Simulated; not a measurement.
An input (plane waves, PAW) for Ti2Sn (antifluorite structure) that has something wrong with it:

```yaml
crystal:
  lattice:
    - [0.0, 3.1682664605, 3.1682664605]
    - [3.1682664605, 0.0, 3.1682664605]
    - [3.1682664605, 3.1682664605, 0.0]
  atoms:
    - { symbol: Ti, position: [0.25, 0.25, 0.25] }
    - { symbol: Ti, position: [0.75, 0.75, 0.75] }
    - { symbol: Sn, position: [0.0, 0.0, 0.0] }
basis:
  ecutwfc: 30
  ecutrho_ratio: 4
kpoints:
  mp_grid: { grid: [10, 10, 10] }
hamiltonian:
  xc: pbesol
scf:
  occupations: { method: gaussian, width: 0.05 }
  max_iter: 60
output:
  forces: true
  stress: true
```

Launched as:
```sh
dft run input.yaml --threads 4 --pin off --max-ram 4096MiB --backend cpu --events-out ev --progress --plain --runs-dir out
```

Task: What is wrong with it?

Result: A cutoff far too low. Against the sound input: basis.ecutwfc: 420 → 30 (the cap on iterations is only a precaution).

What the program printed:

```
Error: inconsistent input (basis.ecutwfc, kpoints): the smallest per-k basis holds n_pw = 18 plane waves (k-point 1, counted from 0 among those solved) but the deck needs at least 20 band(s) per channel, and no run solves more bands than the smallest per-k basis has plane waves; raise basis.ecutwfc until the smallest per-k basis, which caps the automatic band count, holds at least 20 plane waves
```

The input was refused before any iteration. Run time: 0.16 s on 4 threads of Arm Neoverse N1, on a shared host, peak memory 0.1 GiB. The run before the change (PBEsol, 420 eV, 10×10×10 mesh) gave:

| run | P (GPa) | gap on the mesh (eV) | cell moment (μB) | largest force component (eV/Å) |
| --- | --- | --- | --- | --- |
| sound | -0.1 | metal | – | 0.000 |

The start was a prototype's sites filled with these elements. The Crystallography Open Database lists the compound in space group P63/mmc, so this is a trial structure.
